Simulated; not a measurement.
**GdCd in the CsCl-type structure**

Computed with an electronic-structure code (plane waves, PAW, 420 eV cutoff): PBE+U (U_eff = 6 eV on Gd 4f), scalar-relativistic, collinear spin, Γ-centred 8×8×8 mesh, 0.05 eV Gaussian smearing. The datasets are the program's generated set soft_2.

```cif
data_structure
_symmetry_space_group_name_H-M 'P 1'
_symmetry_Int_Tables_number 1
_cell_length_a 3.7857
_cell_length_b 3.7857
_cell_length_c 3.7857
_cell_angle_alpha 90.000
_cell_angle_beta 90.000
_cell_angle_gamma 90.000
_cell_volume 54.25
loop_
_atom_site_label
_atom_site_type_symbol
_atom_site_fract_x
_atom_site_fract_y
_atom_site_fract_z
_atom_site_occupancy
Gd1 Gd 0.00000 0.00000 0.00000 1
Cd1 Cd 0.50000 0.50000 0.50000 1
```

The start was a prototype's sites filled with these elements, not a measured cell.

Magnetic state: ferromagnetic, site spin moments Gd 7.40; Cd 0.07 μB.

The cell above was scaled in volume, its shape and atoms being fixed by the lattice's symmetry. Energies are counted from the cell above.

Cell and atoms are those of this level's equilibrium.

```csv
V (Å³/atom),ΔE (meV/atom),P (GPa),largest moment (μB)
25.63,14.6,3.3,7.39
26.04,7.4,2.3,7.39
26.58,1.7,1.1,7.39
27.13,0.0,0.0,7.40
27.67,1.9,-1.0,7.41
28.21,6.9,-1.9,7.41
29.03,?,?,?
29.84,37.9,-4.1,7.43
```

(1) Fill in the withheld row.

(2) What do the points give for the equilibrium volume, the bulk modulus and its pressure derivative (third-order Birch–Murnaghan)?

Answers:

(1) ΔE (meV/atom): 19.7, P (GPa): -3.1, largest moment (μB): 7.42.

(2) V0 = 27.11 Å³/atom, B0 = 53 GPa, B0′ = 4.6.

B0·V0 = 52.8 GPa × 27.11 Å³ = 8.93 eV/atom sets the scale: near the minimum ΔE ≈ ½ B0 V0 x², with x = V/V0 − 1, and a pressure of 0.5 GPa squeezes the volume by about 1 %. At the ends of the curve: x = −5.4 % predicts 13.2 meV/atom and the run gives 14.6; x = +10.1 % predicts 45.4 meV/atom and the run gives 37.9. The curve is steeper than the parabola on the compressed side and flatter on the expanded side: the bulk modulus rises with pressure.

No spin–orbit coupling, a notable omission for heavy elements. The run wasn't fully tested for a lower electronic state. Site moments are of spin, integrated over atomic spheres.

Run times: 7 of the runs behind this (inputs of 2 atoms) needed 5.3 to 17 s of wall time each (median 6 s), on 2 threads of Arm Neoverse V2. Launch command: `dft run input.yaml --threads 2 --pin off --max-ram 2662MiB --backend cpu --events-out ev --progress --plain --runs-dir out`. The hosts were shared, so the times are rough. The program was a development build.
